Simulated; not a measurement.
**Two states of Co$_{2}$Te$_{2}$Mo$_{2}$O**

```yaml
crystal:
  lattice:
    - [5.53940, -0.08732, -0.02849]
    - [-0.08414, 5.22347, -0.01637]
    - [-0.04805, -0.02865, 9.18671]
  atoms:
    - { symbol: Mo, position: [0.99954, 0.98499, 0.54992] }
    - { symbol: Mo, position: [0.51490, 0.51847, 0.45042] }
    - { symbol: Te, position: [0.96533, 0.98444, 0.00750] }
    - { symbol: Te, position: [0.52578, 0.53967, 0.97752] }
    - { symbol: Co, position: [0.04909, 0.50395, 0.26124] }
    - { symbol: Co, position: [0.49695, 0.02622, 0.73996] }
    - { symbol: O, position: [0.00694, 0.57015, 0.79226] }
```

Level: PBE, with U_eff = 5.53 eV on Co d, U_eff = 2.27 eV on Mo d (all-electron-ortho-atomic projectors); 420 eV; 3×4×2 (shifted by 0.5, 0, 0 steps) mesh; fermi-dirac occupations (width 0.0118 eV); the program, fixed geometry.

State A: Mo1 up, Mo2 down, Co5 down, Co6 up, O7 down (collinear spin). State B: Mo1 up, Mo2 down, Co5 up, Co6 up, O7 down (collinear spin).

Question: Which state is lower, and how do they differ?

Answer: State A is lower by 1.4 meV an atom at zero smearing. So small a gap isn't resolved on this mesh where a state is a metal.

| state | free energy (meV/atom) | largest moment in a small sphere (μB) | net moment (μB/cell) | gap on mesh (eV) | pressure (GPa) | largest force (eV/Å) |
| --- | --- | --- | --- | --- | --- | --- |
| A | 0.0 | 3.95 | 1.75 | metal | -7.8 | 0.92 |
| B | 1.3 | 3.94 | 2.81 | metal | -7.8 | 0.96 |

Origin: a cell with a point defect, so it need not be a known compound. Caveats: another magnetic order, which this cell may not hold, can open a gap; the k mesh is coarse if the cell is a metal.

Cost: of two timed runs behind this (inputs of 7 atoms), the shorter took 2.3 min of wall time and the longer 17 min, on one thread (processor not recorded). The program was a development build.
